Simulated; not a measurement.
Computed with DFT PBE+D3(BJ), scalar-relativistic, plane waves, PAW. All cells share a 420 eV cutoff and Γ-centred k meshes spaced at most about 0.3 Å⁻¹ (2π included). No spin polarisation in the final relaxations.

All energies are static (0 K, no zero-point motion). All come from trial cells, and lower structures may exist. These are two-dimensional sheets: the third axis spans vacuum and isn't periodic.

Question: Which of these relaxed structures of SiO2 is the lowest in energy?
A.

```
Si O
1.0
     2.72495    0.00000    0.00000
     0.00000    3.37058    0.00000
     0.00000    0.00000   38.16024
Si O
2 4
Direct
  0.50000 0.50000 0.25969
  0.00000 0.00000 0.31683
  0.00000 0.50000 0.23528
  0.00000 0.50000 0.30141
  0.50000 0.00000 0.34124
  0.50000 0.00000 0.27510
```

B.

```
Si O
1.0
     2.68678   -0.06686    0.00000
    -1.28549    2.36024    0.00000
     0.00000    0.00000   37.22316
Si O
2 4
Direct
  0.50002 0.49998 0.21989
  0.49998 0.50002 0.34428
  0.16669 0.83331 0.24449
  0.83335 0.16665 0.19524
  0.16665 0.83335 0.36893
  0.83331 0.16669 0.31967
```

C.

```
Si O
1.0
     2.49437    0.00000    0.00000
     0.00000    5.74521    0.00000
     0.00000    0.00000   38.16024
Si O
2 4
Cartesian
  1.2472 2.8726 9.9229
  1.2472 0.0000 12.0771
  0.0000 2.8726 8.8006
  0.0000 2.8726 11.1050
  0.0000 0.0000 13.1994
  0.0000 0.0000 10.8950
```

Answer: B. It has layer group p-3m1 (No. 72); the next, A, with layer group pmmn (No. 46), lies 55 meV/atom higher. Counting O atoms around Si (those within 1.25 times the shortest such distance or 1.15 times the sum of covalent radii), the lowest has Si 6 and the next has Si 4.

Cells relaxed within their symmetry can be saddle points. Some structure types and database cells were kept out of the candidates from the start, so a known form may be missing.

Time and hardware: 3 of the runs behind this (PBE+D3(BJ) cell relaxation; inputs of 6 atoms) needed 40 s to 1.8 min of wall time each, on one thread of AMD EPYC 9R45 (Zen 5) or Intel Xeon 6975P-C (Granite Rapids). Launch command: `dft run input.yaml --threads 1 --pin off --max-ram 2560MiB --backend cpu --events-out ev --progress --plain --runs-dir out`. The hosts were shared, so the times are rough. The program was a development build.
